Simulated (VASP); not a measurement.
# Rh (an interface model) in VASP: notebook

The runs below take Rh (an interface model) through single point, with PBE.

All numbers are computed with VASP 6.6.1; they aren't measurements. Logs are shortened: lines on timing, memory, paths and dates and some standing lists are left out, and cuts for length are marked.

**1. The crystal as given**

The cell holds a interface, 12 atoms: a = 2.708 Å, b = 2.708 Å, c = 26.529 Å, α = 90.00°, β = 90.00°, γ = 120.00°.

The cell was built by a generator and needn't be a form met in nature.

**2. Single point, PBE**

Input file INCAR:

```
SYSTEM = Rh
PREC = Accurate ; ENCUT = 520
EDIFF = 1E-6 ; ISMEAR = 1
SIGMA = 0.1 ; LREAL = .FALSE.
LASPH = .TRUE. ; NELM = 80
ALGO = Normal ; ISIF = 2
LWAVE = .FALSE. ; LCHARG = .TRUE.
GGA = PE ; LVHAR = .TRUE.
NBANDS = 102 ; KPAR = 4
```

Input file KPOINTS:

```
Automatic mesh
0
G
  20 20 3
  0 0 0
```

Input file POSCAR:

```
Rh
1.0
    2.7076391100      0.0000000000      0.0000000000
   -1.3538195600      2.3448842800      0.0000000000
    0.0000000000      0.0000000000     26.5293329800
Rh
12
Direct
    0.0000000000      0.0000000000      0.0000000000
    0.3333330000      0.6666670000      0.0833333500
    0.6666670000      0.3333330000      0.1666666900
    0.0000000000      0.0000000000      0.2500000400
    0.3333330000      0.6666670000      0.3333333800
    0.6666670000      0.3333330000      0.4166667300
    0.0000000000      0.0000000000      0.5000000800
    0.6666670000      0.3333330000      0.5833334200
    0.3333330000      0.6666670000      0.6666667700
    0.0000000000      0.0000000000      0.7500001100
    0.6666670000      0.3333330000      0.8333334600
    0.3333330000      0.6666670000      0.9166668100
```

Potentials or basis: VASP PAW PBE potentials, release 64 (Rh_pv).

The run is started by

```
$ cat potpaw_PBE.64/Rh_pv/POTCAR > POTCAR
$ mpirun -np 4 vasp_std > vasp.out
```

OUTCAR:

```text
SYSTEM = Rh
   PREC = Accurate
   ENCUT = 520
   EDIFF = 1E-6
   ISMEAR = 1
   LREAL = .FALSE.
   LASPH = .TRUE.
   NELM = 80
   ISIF = 2
   GGA = PE

 ion  position               nearest neighbor table
   1  0.000  0.000  0.000-  12 2.71  12 2.71  12 2.71   2 2.71   2 2.71   2 2.71
   2  0.333  0.667  0.083-   3 2.71   3 2.71   1 2.71   1 2.71   1 2.71   3 2.71
   3  0.667  0.333  0.167-   2 2.71   2 2.71   4 2.71   4 2.71   4 2.71   2 2.71
   4  0.000  0.000  0.250-   5 2.71   3 2.71   5 2.71   5 2.71   3 2.71   3 2.71
   5  0.333  0.667  0.333-   4 2.71   6 2.71   6 2.71   4 2.71   4 2.71   6 2.71
   6  0.667  0.333  0.417-   5 2.71   7 2.71   5 2.71   7 2.71   7 2.71   5 2.71
   7  0.000  0.000  0.500-   8 2.71   6 2.71   8 2.71   8 2.71   6 2.71   6 2.71
   8  0.667  0.333  0.583-   7 2.71   9 2.71   9 2.71   7 2.71   7 2.71   9 2.71
   9  0.333  0.667  0.667-  10 2.71   8 2.71   8 2.71  10 2.71  10 2.71   8 2.71
  10  0.000  0.000  0.750-   9 2.71  11 2.71   9 2.71   9 2.71  11 2.71  11 2.71
  11  0.667  0.333  0.833-  12 2.71  10 2.71  12 2.71  10 2.71  10 2.71  12 2.71
  12  0.333  0.667  0.917-   1 2.71   1 2.71   1 2.71  11 2.71  11 2.71  11 2.71

  LATTYP: Found a hexagonal cell.
 ALAT       =     2.7076391100
 C/A-ratio  =     9.7979575203

  Lattice vectors:

 A1 = (   2.7076391100,   0.0000000000,   0.0000000000)
 A2 = (  -1.3538195600,   2.3448842800,   0.0000000000)
 A3 = (   0.0000000000,   0.0000000000,  26.5293329800)

Analysis of symmetry for initial positions (statically):
=====================================================================
 Subroutine PRICEL returns:
 Original cell was already a primitive cell.

 Routine SETGRP: Setting up the symmetry group for a
 hexagonal supercell.

 Subroutine GETGRP returns: Found 24 space group operations
 (whereof 12 operations were pure point group operations)
 out of a pool of 24 trial point group operations.

The static configuration has the point symmetry D_3h.
 The point group associated with its full space group is D_6h.

Analysis of symmetry for dynamics (positions and initial velocities):
=====================================================================
 Subroutine PRICEL returns:
 Original cell was already a primitive cell.

 Routine SETGRP: Setting up the symmetry group for a
 hexagonal supercell.

 Subroutine GETGRP returns: Found 24 space group operations
 (whereof 12 operations were pure point group operations)
 out of a pool of 24 trial point group operations.
[... 128 lines left out ...]
   ISIF   =      2    stress and relaxation
   ISYM   =      2    0-nonsym 1-usesym 2-fastsym
   POTIM  = 0.5000    time-step for ionic-motion
   TEBEG  =    0.0;   TEEND  =   0.0 temperature during run
   PSTRESS=    0.0 pullay stress
   NELECT =     180.0000    total number of electrons
   NUPDOWN=      -1.0000    fix difference up-down
   EMIN   =  10.00;   EMAX   =-10.00  energy-range for DOS
   EFERMI =   0.00;   METHOD = LEGACY
   ISMEAR =     1;   SIGMA  =   0.10  broadening in eV -4-tet -1-fermi 0-gaus
   EFERMI_NEDOS =   21; number of points for ismear=-14 and -15
   IALGO  =     38    algorithm
   IMIX   =      4    mixing-type and parameters
     AMIX     =   0.40;   BMIX     =  1.00
     AMIX_MAG =   1.60;   BMIX_MAG =  1.00
  volume/ion in A,a.u.               =      14.04        94.72
  Fermi-wavevector in a.u.,A,eV,Ry     =   1.673733  3.162897 38.115114  2.801382
  Thomas-Fermi vector in A             =   2.758652
   LORBIT       =      0    0 simple, 1 ext, 2 COOP (PROOUT), +10 PAW based schemes
   GGA     = PE    functional components
   LHFCALC =     F    Hartree Fock is set to
   AEXX    =    0.0000 exact exchange contribution
   IVDW    =     0    specifies the selected vdW correction
   LEPSILON=     F    determine dielectric tensor
   LRPA    =     F    only Hartree local field effects (RPA)
 non-spin polarized calculation
 Methfessel and Paxton  Order N= 1 SIGMA  =   0.10
  energy-cutoff  :      520.00
  volume of cell :      168.44
 maximum number of plane-waves:      4587
   NGX = 11   NGY = 11   NGZ = 99

 number of electron     180.0000019 magnetization

 Free energy of the ion-electron system (eV)
  ---------------------------------------------------
  ext. energy  EPLUGINS =         0.00000000
  ---------------------------------------------------
  free energy    TOTEN  =       -87.02780562 eV

  energy without entropy =      -87.02582112  energy(sigma->0) =      -87.02714412

 E-fermi :  11.5371     XC(G=0): -13.8981

 val. band max:       11.5359807270   @ k =   0.3000   0.1000   0.3333
 cond. band min:      11.5378628029   @ k =   0.3500   0.0500   0.0000
 fundamental gap:      0.0018820759
 Fermi energy:        11.5371180511

 k-point     1 :       0.0000    0.0000    0.0000
  band No.  band energies     occupation
      1     -35.4953      2.00000
      2     -35.4535      2.00000
      3     -35.4487      2.00000
      4     -35.3315      2.00000
      5     -35.3271      2.00000
      6     -35.1616      2.00000
[... 2509 lines left out ...]
    101      12.0994     -0.00000
    102      12.9926     -0.00000

 [... further k-points ...]
[... 5 lines left out ...]
  --------------------------------------------------------------------------------------
  -------------------------------------------------------------------------------------
  Total        0.2632958      0.2632958      0.3440526     -0.0000000      0.0000000      0.0000000
  in kB        2.5044705      2.5044706      3.2726301     -0.0000000      0.0000000      0.0000000
  external PRESSURE =       2.7605237 kB  Pullay stress =       0.0000000 kB

 VOLUME and BASIS-vectors are now :
 -----------------------------------------------------------------------------
  energy-cutoff  :      520.00
  volume of cell :      168.44
      direct lattice vectors                 reciprocal lattice vectors
     2.707639110  0.000000000  0.000000000     0.369325438  0.213230139  0.000000000
    -1.353819560  2.344884280  0.000000000     0.000000000  0.426460277  0.000000000
     0.000000000  0.000000000 26.529332980     0.000000000  0.000000000  0.037694125

 POSITION                                       TOTAL-FORCE (eV/Angst)
 -----------------------------------------------------------------------------------
      0.00000      0.00000      0.00000         0.000000      0.000000     -0.000000
     -0.00000      1.56326      2.21078         0.000000      0.000000      0.085958
      1.35382      0.78163      4.42156         0.000000      0.000000     -0.045563
      0.00000      0.00000      6.63233         0.000000      0.000000     -0.000000
     -0.00000      1.56326      8.84311        -0.000000     -0.000000      0.045563
      1.35382      0.78163     11.05389         0.000000     -0.000000     -0.085958
      0.00000      0.00000     13.26467        -0.000000      0.000000     -0.000000
      1.35382      0.78163     15.47545        -0.000000      0.000000      0.085958
     -0.00000      1.56326     17.68622        -0.000000     -0.000000     -0.045563
      0.00000      0.00000     19.89700         0.000000      0.000000     -0.000000
      1.35382      0.78163     22.10778         0.000000      0.000000      0.045563
     -0.00000      1.56326     24.31856         0.000000      0.000000     -0.085958
 -----------------------------------------------------------------------------------
    total drift:                               -0.000000     -0.000000     -0.022477

  FREE ENERGIE OF THE ION-ELECTRON SYSTEM (eV)
  ---------------------------------------------------
  free  energy   TOTEN  =       -87.0278056222 eV

  energy  without entropy=      -87.0258211215  energy(sigma->0) =      -87.02714412
```

Wall time 6.3 min (4 MPI ranks of AMD EPYC 9R45 (Zen 5), shared host); peak memory 0.93 GiB.

What came out:

| Property | Result |
| --- | --- |
| Free energy | -87.0278 eV |
| Pressure | 0.3 GPa |
| Largest force | 0.086 eV/Å |
| Band gap on the k mesh | none (metal or under the smearing width) |

Forces in eV/Å, atoms in the order of the input:
```
Rh   0.000  0.000  0.000
Rh   0.000  0.000  0.086
Rh   0.000  0.000 -0.046
Rh   0.000  0.000  0.000
Rh   0.000  0.000  0.046
Rh   0.000  0.000 -0.086
Rh   0.000  0.000  0.000
Rh   0.000  0.000  0.086
Rh   0.000  0.000 -0.046
Rh   0.000  0.000  0.000
Rh   0.000  0.000  0.046
Rh   0.000  0.000 -0.086
```

Stress tensor (GPa, compression positive):
```
0.25 0.00 0.00
0.00 0.25 0.00
0.00 0.00 0.33
```

Levels at points of the mesh, in eV from the Fermi level:
```tsv
k point	band 86	band 87	band 88	band 89	band 90	band 91
(0.00, 0.00, 0.00)	-1.01	-1.01	-0.99	-0.99	-0.94	-0.94
(0.50, 0.00, 0.00)	0.59	0.60	0.65	0.66	0.67	0.72
```

**3. Single point, PBE**

Input file INCAR:

```
SYSTEM = Rh
PREC     = Accurate       ! precision mode
ENCUT    = 520            ! plane-wave cutoff, eV
EDIFF    = 1E-6           ! SCF threshold, eV
ISMEAR   = 1              ! smearing method
SIGMA    = 0.1            ! smearing width, eV
LREAL    = .False.        ! projectors in reciprocal space
LASPH    = .True.         ! aspherical terms in the spheres
NELM     = 80             ! most SCF steps
ALGO     = Normal         ! electronic algorithm
ISIF     = 2              ! what is computed and relaxed
LWAVE    = .False.        ! write WAVECAR
LCHARG   = .False.        ! write CHGCAR
GGA      = PE             ! functional
KPAR     = 4
```

Input file KPOINTS:

```
Automatic mesh
0
Gamma
  20 20 3
  0 0 0
```

POSCAR is that of step 2.

Potentials or basis: VASP PAW PBE potentials, release 64 (Rh_pv).

The run is started by

```
$ cat potpaw_PBE.64/Rh_pv/POTCAR > POTCAR
$ mpirun -np 4 vasp_std > vasp.out
```

Wall time 9.8 min (4 MPI ranks of Intel Xeon Platinum 8259CL at 2.50GHz (Skylake/Cascade Lake), shared host); peak memory 0.99 GiB.

The run converged. Its results:

```
Free energy            : -87.0278 eV
Pressure               : 0.3 GPa
Largest force          : 0.086 eV/Å
Band gap on the k mesh : none (metal or under the smearing width)
```

Forces in eV/Å, atoms in the order of the input:
```
Rh   0.000  0.000  0.000
Rh   0.000  0.000  0.086
Rh   0.000  0.000 -0.046
Rh   0.000  0.000  0.000
Rh   0.000  0.000  0.046
Rh   0.000  0.000 -0.086
Rh   0.000  0.000  0.000
Rh   0.000  0.000  0.086
Rh   0.000  0.000 -0.046
Rh   0.000  0.000  0.000
Rh   0.000  0.000  0.046
Rh   0.000  0.000 -0.086
```

Stress tensor (GPa, compression positive):
```
0.24 0.00 0.00
0.00 0.24 0.00
0.00 0.00 0.33
```

Levels at points of the mesh, in eV from the Fermi level:
| k point | band 84 | band 85 | band 86 | band 87 | band 88 | band 89 | band 90 | band 91 | band 92 | band 93 |
| --- | --- | --- | --- | --- | --- | --- | --- | --- | --- | --- |
| (0.00, 0.00, 0.00) | -1.23 | -1.23 | -1.01 | -1.01 | -0.99 | -0.99 | -0.94 | -0.94 | -0.81 | -0.81 |
| (0.50, 0.00, 0.00) | 0.55 | 0.56 | 0.59 | 0.60 | 0.65 | 0.66 | 0.67 | 0.72 | 0.77 | 0.78 |
